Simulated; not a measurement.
Input

```yaml
crystal:
  lattice:
    - [2.9559948604, 0.0, 0.0]
    - [-1.4779974302, 2.5599666426, 0.0]
    - [0.0, 0.0, 5.3215021085]
  atoms:
    - { symbol: Ta, position: [0.3333333333, 0.6666666667, 0.25] }
    - { symbol: Ta, position: [0.6666666667, 0.3333333333, 0.75] }
hamiltonian:
  xc: blyp
  pseudopotentials:
    kind: paw
    paw:
      Ta: "pseudopotentials/Ta.paw"
basis:
  ecutwfc: 420
  fft_grid_basis: typed
kpoints:
  mp_grid: { grid: [14, 14, 7], shift: [0, 0, 0] }
magnetization:
  spin_polarized: false
scf:
  occupations: { method: fermi_dirac, width: 0.1 }
  lower_state_search: "off"
output:
  stress: true
  write_density: true
  write_potential: true
  elf: true
  volumetric_format: npy
```

and its output:

```
Engine: dft, aarch64-unknown-linux-gnu
Pseudopotentials: kind: paw
Pseudopotential: Ta, paw, valence charge 13, recommended cutoff 420 eV (normal) 
Functional definition: BLYP
  parameter beta = 0.0042
  parameter a = 0.04918
  parameter b = 0.132
  parameter c = 0.2533
  parameter d = 0.349
  exchange = b88_x(beta = beta)
  correlation = lyp_c(a = a, b = b, c = c, d = d)
Crystal: 2 atoms, lattice volume = 40.269 Å³
Basis set: ecut = 420 eV, 761 PW (Γ), exchange–correlation on 40×40×72 points (8 copies of the dense FFT grid, shifted against one another)
Bands: 17, of which v1, the nominal top of the filled ones, is band 13 counted from 1 (12 counted from 0)
Symmetry: 24 space group operations
Space group: P63/mmc (ITA 194), of the structure as read, at distance tolerance 3.4e-5 Å
k-points: 96 of 1372
Non-local potential: Ta, projectors of the file, l = 0: 3, l = 1: 2, l = 2: 2, l = 3: 1
PAW form: soft (Blöchl's): semilocal exchange-correlation on the pseudo side does not see the compensation charge
PAW frozen core: Ta, regenerated for the run's functional, and the local potential with it (the file was generated under x = pbe(κ = 0.804, μ = 0.2195149727645171), c = pbe(β = 0.06672455060314922))
PAW one-centre angular grid: Ta, 590 points (default); XC on 64 Gauss nodes
Initial density: superposition of atomic densities (neutral atoms: chi_scale 0, normalization atom), corrected by the library's trained network
Initial wavefunctions: pseudopotential atomic-orbital guess
Functional: x = b88, c = lyp
SCF iter   1: F=—  HF=-19911.733983 eV  |F-HF|=—  |Δ(HF+E_count)|=         —  Δρ=1.08e-2  dr2=5.10e-2  ethr=1.77e-3  ⟨swp⟩=5.1  Hψ=7358  notcnv=0
SCF iter   2: F=—  HF=-19911.726718 eV  |F-HF|=—  |Δ(HF+E_count)|=   7.26e-3  Δρ=6.85e-3  dr2=2.14e-2  ethr=1.96e-4  ⟨swp⟩=1.0  Hψ=2400  notcnv=0
SCF iter   3: F=—  HF=-19911.722574 eV  |F-HF|=—  |Δ(HF+E_count)|=   4.14e-3  Δρ=8.83e-4  dr2=2.77e-4  ethr=8.23e-5  ⟨swp⟩=2.2  Hψ=2255  notcnv=0
SCF iter   4: F=—  HF=-19911.722617 eV  |F-HF|=—  |Δ(HF+E_count)|=   4.30e-5  Δρ=2.23e-4  dr2=1.13e-5  ethr=1.07e-6  ⟨swp⟩=2.3  Hψ=2290  notcnv=0
SCF iter   5: F=—  HF=-19911.722630 eV  |F-HF|=—  |Δ(HF+E_count)|=   1.29e-5  Δρ=4.62e-5  dr2=6.91e-7  ethr=4.36e-8  ⟨swp⟩=2.0  Hψ=2082  notcnv=0
SCF iter   6: F=-19911.722631 eV  HF=-19911.722631 eV  |F-HF|=1.29e-8  |Δ(HF+E_count)|=   5.74e-7  Δρ=7.50e-6  dr2=1.09e-8  ethr=3.85e-10  ⟨swp⟩=9.7  Hψ=11531  notcnv=0
SCF 1 converged in 6 iterations: F = -19911.722631 eV  dr2 = 1.09e-8
SCF converged after 6 iterations
Free energy (F): -19911.722631 eV
Harris-Foulkes:  -19911.722631 eV  (|F-HF|=1.29e-8)
Internal energy: -19911.628211 eV  (E = F + TS)
E sigma→0 (E₀):  -19911.675421 eV
Entropy (-TS):   -0.094420 eV (-47.210 meV/atom)
Fermi energy:    17.274068 eV
--- Per-component energies (eV) ---
  E_band       = -253.825830
  E_kinetic    = 727.081127
  E_local      = -1235.987400  (includes V_loc(G=0)·N_el)
  E_nonlocal   = 27.845489
  E_hartree    = 423.697558
  E_xc         = -427.731678
  E_vxc        = -396.706859  (∫ρ·V_xc dr)
  E_paw        = -16847.213057  (= ΣΔE_a)
  E_vpaw       = -223.455137  (= ΣTr[D̂ρ^β])
  E_aug_tail   = 0.000310  (compensation charges beyond the density's cutoff)
  E_ewald      = -2579.789943
  E_core_change = 0.469382  (= ΣΔE_core)
  E_smearing   = -0.094420  (= −TS)
  E_closure    = 0.000000  (closes the sum)
  Σ components = -19911.722631   (vs F -19911.722631, Δ=0.00e0)
--- Stress (GPa, compression-positive) ---
       -6.211189      -0.000000       0.000000
        0.000000      -6.211189       0.000000
        0.000000       0.000000      -5.883464
  P = ⅓ Tr σ = -6.1019 GPa (-61.019 kbar)
--- Band table (eV; the first three rows and the last of 96) ---
  k-point 0: bands = ["-50.4648", "-50.4245", "-17.3098", "-16.6926", "-16.5490", "-16.5490", "-16.4878", "-16.4878", "9.5646", "12.6393", "16.6548", "17.1978", "17.8553", "17.8553", "18.3252", "18.3252", "20.0427"]
  k-point 1: bands = ["-50.4629", "-50.4265", "-17.2806", "-16.7246", "-16.5459", "-16.5459", "-16.4908", "-16.4908", "9.7241", "12.5430", "16.5806", "16.9269", "17.8372", "17.8372", "18.2664", "18.2664", "20.1870"]
  k-point 2: bands = ["-50.4573", "-50.4322", "-17.1979", "-16.8133", "-16.5375", "-16.5375", "-16.4994", "-16.4994", "10.1790", "12.2065", "16.3978", "16.4425", "17.8196", "17.8196", "18.1236", "18.1236", "20.5584"]
  k-point 95: bands = ["-50.3717", "-50.3709", "-17.2153", "-17.2048", "-17.0778", "-17.0512", "-16.7950", "-16.7855", "14.8472", "15.0297", "15.7341", "15.7719", "16.6422", "16.7409", "18.5152", "18.9616", "21.7977"]
```

Time and hardware: the BLYP equation of state behind this (2 atoms in its input) needed 1.8 s on 2 threads of Arm Neoverse V2. The host was shared, so the time is rough. The program was a development build.
